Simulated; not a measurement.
Level of theory: DFT PBE, scalar-relativistic, plane waves, PAW. Settings: cutoff 420 eV, Γ-centred meshes spaced at most about 0.3 Å⁻¹, and about 0.25 Å⁻¹ or finer for metals (2π included), Gaussian smearing. Spin is collinear in cells that carry moments; the others ran without spin or lost their moments.

All energies are static (0 K, no zero-point motion).

Question: Order these relaxed structures of Mn2SbN3 by energy, lowest first, with the energy over the lowest of them.
A.
(parallel moments up to 2.2 μB)
Space group P4/mmm (No. 123). a = 3.664 Å, b = 3.664 Å, c = 6.673 Å, α = 90.00°, β = 90.00°, γ = 90.00°
| atom | site | symmetry | x | y | z |
| --- | --- | --- | --- | --- | --- |
| Mn | 2f | mmm. | 0.0000 | 0.5000 | 0.0000 |
| Sb | 1b | 4/mmm | 0.0000 | 0.0000 | 0.5000 |
| N | 2g | 4mm | 0.0000 | 0.0000 | 0.1665 |
| N | 1c | 4/mmm | 0.5000 | 0.5000 | 0.0000 |

B.
(parallel moments up to 2.9 μB)
Space group P6/mmm (No. 191). a = 5.271 Å, b = 5.271 Å, c = 2.812 Å, α = 90.00°, β = 90.00°, γ = 120.00°
| atom | site | symmetry | x | y | z |
| --- | --- | --- | --- | --- | --- |
| Mn | 2d | -6m2 | 0.3333 | 0.6667 | 0.5000 |
| Sb | 1a | 6/mmm | 0.0000 | 0.0000 | 0.0000 |
| N | 3f | mmm | 0.5000 | 0.0000 | 0.0000 |

C.
(no moments)
Space group R-3m:H (No. 166). a = 5.654 Å, b = 5.654 Å, c = 9.242 Å, α = 90.00°, β = 90.00°, γ = 120.00°
| atom | site | symmetry | x | y | z |
| --- | --- | --- | --- | --- | --- |
| Mn | 6c | 3m | 0.3333 | 0.6667 | 0.4458 |
| Sb | 3b | -3m | 0.3333 | 0.6667 | 0.1667 |
| N | 9d | .2/m | 0.1667 | 0.3333 | 0.8333 |

Answer: C (0 meV/atom), A (110 meV/atom), B (132 meV/atom). B holds Sb–Sb chains (shortest 2.81 Å) (bonds between like non-metal atoms; other contacts aren't counted). All come from invented guesses. The lowest form computed isn't among them: it has space group Cm (No. 8), 14.4 Å³/atom and lies 30 meV/atom below the best shown. Even the lowest of the cells shown lies +0.28 eV/atom against the elements.

For metals, differences of a few meV/atom aren't resolved. Spin–orbit coupling, which can matter for Sb, is left out. A magnetic state wasn't ruled out in cells without spin, among them R-3m. The magnetic state reached may not be the lowest. Cells relaxed within their symmetry can be saddle points. Some types were kept out of the candidates beforehand, so the set may lack a known form.
